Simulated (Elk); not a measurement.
Hcp Y (10-10), 6 layers, DFT, PBE, all-electron APW+lo, core hole, Dirac cores, scalar-relativistic bands (Elk 11.2.3 with local patches), on 2 threads of AMD EPYC 7R43 64-Core Processor (Zen 3) (shared host).

Command: `OMP_NUM_THREADS=2 elk`

```
tasks
  0

xctype
  20

rgkmax
  7.0

gmaxvr
  12.0

lmaxapw
  8

lmaxo
  6

lmaxi
  3

nrmtscf
  1.5

nempty
  6

epspot
  1e-06

epsengy
  1e-05

maxscl
  120

lradstp
  4

swidth
  0.00184

tshift
  .false.

sppath
  './'

avec
  6.91265248301 0.00000000000 0.00000000000
  0.00000000000 10.72115577524 0.00000000000
  0.00000000000 0.00000000000 38.53510616076

atoms
  2
  'Y_h1.in'
  1
  0.750000000000 0.750000000000 0.323614723436   0.000 0.000 0.000
  'Y.in'
  5
  0.250000000000 0.250000000000 0.376765882830   0.000 0.000 0.000
  0.250000000000 0.750000000000 0.471909080463   0.000 0.000 0.000
  0.750000000000 0.250000000000 0.528090922495   0.000 0.000 0.000
  0.750000000000 0.750000000000 0.623234119745   0.000 0.000 0.000
  0.250000000000 0.250000000000 0.676385271031   0.000 0.000 0.000

ngridk
  9 6 1
```

Y_h1.in (head):

```
 'Y_h1'    : spsymb
  -39.0000    : spzn
  0.320256E-06    2.6000    59.8285    600    : rminsp, rmt, rmaxsp, nrmt
  14                                        : nstsp
   1   0   1   2.00000  T    : nsp, lsp, ksp, occsp, spcore
   2   0   1   2.00000  T
   2   1   1   2.00000  T
   2   1   2   4.00000  T
   3   0   1   2.00000  T
   3   1   1   2.00000  T
   3   1   2   4.00000  T
   3   2   2   4.00000  T
   3   2   3   5.00000  T
   4   0   1   2.00000  F
   4   1   1   2.00000  F
   4   1   2   4.00000  F
   4   2   2   2.00000  F
   5   0   1   2.00000  F
```

Sphere radii: Y_h1 2.60, Y 2.60 bohr.

How large is the problem that the program sets up?

20 irreducible k-points, 1011 basis functions at the first k-point.

About how long does it take, and how much memory?

8.4 min of wall time for 41 SCF iterations, with a peak of 0.26 GiB. Times on shared machines scatter by tens of per cent.
